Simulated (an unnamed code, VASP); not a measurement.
## Si in VASP and in the unnamed code

File INCAR:

```
ALGO     = Normal         # electronic algorithm
EDIFF    = 1E-6           # SCF threshold, eV
ENCUT    = 520            # plane-wave cutoff, eV
GGA      = PS             # functional
ISIF     = 2              # what is computed and relaxed
ISMEAR   = -1             # smearing method
LASPH    = T              # aspherical terms in the spheres
LCHARG   = F              # write CHGCAR
LREAL    = F              # projectors in reciprocal space
LWAVE    = F              # write WAVECAR
NBANDS   = 16             # bands
NELM     = 60             # most SCF steps
PREC     = Accurate       # precision mode
SIGMA    = 0.02           # smearing width, eV
```

The input KPOINTS:

```
k-points
0
Gamma
  7 7 5
```

Contents of POSCAR:

```
Si
1.0
    2.7169994271      2.7169994271      0.0000000000
   -2.7169994271      2.7169994271      0.0000000000
    0.0000000000      0.0000000000      5.4339988542
Si
4
Direct
    0.2500000000      0.5000000000      0.3750000000
    0.7500000000      0.0000000000      0.8750000000
    0.2500000000      0.0000000000      0.1250000000
    0.7500000000      0.5000000000      0.6250000000
```

Input for the unnamed code:

```yaml
crystal:
  lattice:
    - [2.7169994271, 2.7169994271, 0.0]
    - [-2.7169994271, 2.7169994271, 0.0]
    - [0.0, 0.0, 5.4339988542]
  atoms:
    - { symbol: Si, position: [0.25, 0.5, 0.375] }
    - { symbol: Si, position: [0.75, 0.0, 0.875] }
    - { symbol: Si, position: [0.25, 0.0, 0.125] }
    - { symbol: Si, position: [0.75, 0.5, 0.625] }
kpoints:
  mp_grid: { grid: [7, 7, 5] }
scf:
  occupations: { method: fermi_dirac, width: 0.02 }
hamiltonian:
  xc: pbesol
  pseudopotentials: { kind: all_electron, lapw: { basis_error: 0.001 } }
output:
  forces: true
  stress: true
  eigenvalues: true
```

Alike in both runs: task single point; functional PBEsol; k mesh 7 × 7 × 5; occupations fermi-dirac, width 0.02 eV; no spin polarisation.

|  | VASP | unnamed code |
| --- | --- | --- |
| version | VASP 6.6.1 | unnamed code |
| potentials or method | VASP PAW PBE potentials, release 64 (Si) | all-electron LAPW, scalar-relativistic |
| plane-wave cutoff (eV) | 520 | see its input |

```tsv
	VASP	unnamed code	unnamed code less VASP
pressure (GPa)	0.1	-0.1	-0.16
```

The unnamed code ran all-electron here, so the differences hold the error of VASP's frozen core and of both bases.

Caveats: the PAW data sets were made with another functional, which shifts forces and pressure a little (VASP); an odd mesh through Γ misses points on the zone boundary, where band edges often lie; the run breaks the cell's symmetry a little (VASP).

Cost of the runs:

|  | VASP | unnamed code |
| --- | --- | --- |
| wall time | not given | 3.5 s |
| run on | 1 core | 2 threads |
| processor | Intel Xeon Platinum 8488C (Sapphire Rapids) | Intel Xeon Platinum 8488C (Sapphire Rapids) |
| launch command | `mpirun -np 1 vasp_std > vasp.out` | `dft run input.yaml --threads 2 --pin off --max-ram 4096MiB --backend cpu --events-out ev --progress --plain --runs-dir out` |

Each run was timed once on a shared host, so it is rough. A run may also have computed things that aren't shown. The unnamed code was a development build.
